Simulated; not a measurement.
This run works on a generated trial structure, not on a known crystal.

Input and command of a plane-wave DFT calculation:

```yaml
crystal:
  lattice:
    - [3.50993005, 0.0, 0.0]
    - [-1.75496503, 3.03968859, 0.0]
    - [0.0, 0.0, 17.2849051]
  atoms:
    - { symbol: Si, position: [0.33333333, 0.66666667, 0.49986747] }
    - { symbol: Si, position: [0.66666667, 0.33333333, 0.99986747] }
    - { symbol: Ge, position: [0.33333333, 0.66666667, 0.16653414] }
    - { symbol: Ge, position: [0.33333333, 0.66666667, 0.8332008] }
    - { symbol: Ge, position: [0.66666667, 0.33333333, 0.3332008] }
    - { symbol: Ge, position: [0.66666667, 0.33333333, 0.66653414] }
    - { symbol: C, position: [0.33333333, 0.66666667, 0.29179921] }
    - { symbol: C, position: [0.33333333, 0.66666667, 0.62513254] }
    - { symbol: C, position: [0.33333333, 0.66666667, 0.95846587] }
    - { symbol: C, position: [0.66666667, 0.33333333, 0.12513254] }
    - { symbol: C, position: [0.66666667, 0.33333333, 0.45846587] }
    - { symbol: C, position: [0.66666667, 0.33333333, 0.79179921] }
basis:
  ecutwfc: 420
kpoints:
  mp_grid: { grid: [6, 6, 1] }
hamiltonian:
  xc: pbe
scf:
  occupations: { method: gaussian, width: 0.1 }
  lower_state_search: "off"
output:
  forces: true
  stress: true
  eigenvalues: true
relax:
  adjacent_minimum: "off"
  f_tol: 0.04
  max_steps: 70
  cell: { stress_tol: 0.4 }
```

```bash
dft run input.yaml --threads 1 --pin off --max-ram 2560MiB --backend cpu --events-out ev --progress --plain --runs-dir out
```

Processor: Intel(R) Xeon(R) Processor @ 2.50GHz (Skylake/Cascade Lake), 1 thread, on a host shared with other jobs.

How long does it run, and how much memory does it take?

About 2.4 min, peak memory 0.44 GiB. It solves 56 bands at 7 k points (after reduction by symmetry) with about 2753 plane waves (on the last cell), in 51 SCF iterations over 8 ionic steps.
